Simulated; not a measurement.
Method: PBE, no spin polarisation; PAW, plane waves to 420 eV, 7×7×4 Γ-centred mesh, fermi-dirac occupations (width 0.1 eV), atoms fixed.

Computed maps in the lattice plane spanned by a (left to right, 4.14 Å, 13 points from zero) and c (bottom to top, 6.91 Å, 21 points from zero), 90° apart, at height 0.333 along b. The fields are smooth PAW ones with compensation charges, not the true ones near nuclei.

Valence density. Digits on a logarithmic scale: 0 up to 0.03 e/Å³, each further digit a factor of 1.6, 9 from 1.3 e/Å³ up:
```
3222222234454
3322222234444
4332223334454
4444444445555
5556665555555
5568998655555
5579999755555
4589999754444
4579998643333
3457776533333
3445665433333
4456665543333
4567776654444
5679999754444
5689999765444
5689999764434
4679999754333
4567887644333
3455665443333
3334444333444
3322332234454
```

ELF. Ten even steps from '0' (0.00) to '9' (0.74):
```
0011111000111
1111111111111
4322222334444
7532223467888
7532222368888
7421012257888
5320000236777
4220000224555
3221001223333
2222222222222
2333333322111
3578887642222
4788888863222
5887457884223
7884225886334
7984225896334
7997558995213
4899999972101
1489999831000
0147887310110
0013442100111
```

Task: The cell is YbZn2As2. Which atoms lie within 0.2 Å of this plane, and where (fractions of a and c)?

Result: Zn at (0.33, 0.63), As at (0.33, 0.26). The whole cell:
```
Zn As Yb
1.0
     2.06837    3.58251    0.00000
    -2.06837    3.58252    0.00000
     0.00000    0.00000    6.91404
Zn As Yb
2 2 1
Direct
  0.33330 0.33340 0.63400
  0.66670 0.66660 0.36600
  0.33330 0.33340 0.25890
  0.66670 0.66660 0.74110
  0.00000 0.00000 0.00000
```

Origin: a known structure type with other elements, at an estimated volume, so it need not be a known compound. Caveats: no spin polarisation, so a magnetic state may lie lower; f levels without a U or exact exchange are poorly placed.

Timing: the run behind this (5 atoms in its input) took 69 s (wall time) on one thread (processor not recorded). The program was a development build.
